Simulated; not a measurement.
**LaTiO3 (perovskite structure)**

**The experiment.** The Crystallography Open Database holds a cell as deposited of cubic LaTiO3 (space group Pm-3m), temperature not stated (1954): a = 3.920 Å, 12.05 Å³/atom.

Computed with an electronic-structure code (plane waves, PAW, 420 eV cutoff): PBE, scalar-relativistic, collinear spin, Γ-centred 8×8×8 mesh, 0.05 eV Gaussian smearing; PAW files: the program's generated set soft_2.

```xyz
5
Lattice="3.9536 0.0000 0.0000 0.0000 3.9536 0.0000 0.0000 0.0000 3.9536" Properties=species:S:1:pos:R:3 pbc="T T T"
La    0.0000    0.0000    0.0000
Ti    1.9768    1.9768    1.9768
O     0.0000    1.9768    1.9768
O     1.9768    1.9768    0.0000
O     1.9768    0.0000    1.9768
```

The start was a prototype's sites filled with these elements; the Crystallography Open Database holds the compound in this structure. The ideal cubic cell shuts out tilts of the octahedra, which such structures often take.

Magnetic state: non-magnetic, site spin moments none.

The geometry was relaxed with PBE and stays fixed; the gap of the first row includes a band path, the others are on their meshes. A negative pressure means that the level wants a smaller cell.

```csv
level,k-mesh,gap (eV),P (GPa),f electrons (Löwdin),rough cost (core-min)
PBE,8×8×8,metal,0.0,0.33,–
PBEsol,8×8×8,metal,-6.8,0.32,–
r²SCAN,"8×8×8, 500 eV",metal,-3.1,0.30,0.6
"PBE with spin–orbit coupling, moments started along [001]",8×8×8,metal,0.0,0.33,3
```

**Question.** What do the gap and the pressure become under LDA (8×8×8)?

**Answer.** Gap zero (metallic), pressure -11.8 GPa.

**Why the levels differ.**

To first order a pressure P at this geometry moves the equilibrium volume by ΔV/V ≈ P/B0, with B0 = 182 GPa from PBE's equation of state: r²SCAN −3.07/182.3 = −1.7 %, about 12.2 Å³/atom; PBEsol −6.83/182.3 = −3.7 %, about 11.9 Å³/atom; LDA −11.85/182.3 = −6.5 %, about 11.6 Å³/atom (from 12.36). These are estimates, not relaxations, and those over 6 % overshoot where the cell shrinks, since it stiffens.

The database's cell has 12.05 Å³/atom; among these estimates r²SCAN comes closest, with PBEsol about as close.

The pressures rise from LDA over PBEsol to PBE. The gradient terms favour an uneven density and so weaken the binding; PBEsol's are smaller than PBE's, and LDA has none.

**Against experiment.** PBE gives 3.954 Å and 12.36 Å³/atom, +2.6 % in volume (+0.9 % in length) from the database's cell. PBE usually overestimates volumes by a few per cent.

Pressures are a third of the stress tensor's trace; costs are rough, on shared cores (AMD EPYC 7R43 64-Core Processor (Zen 3)).
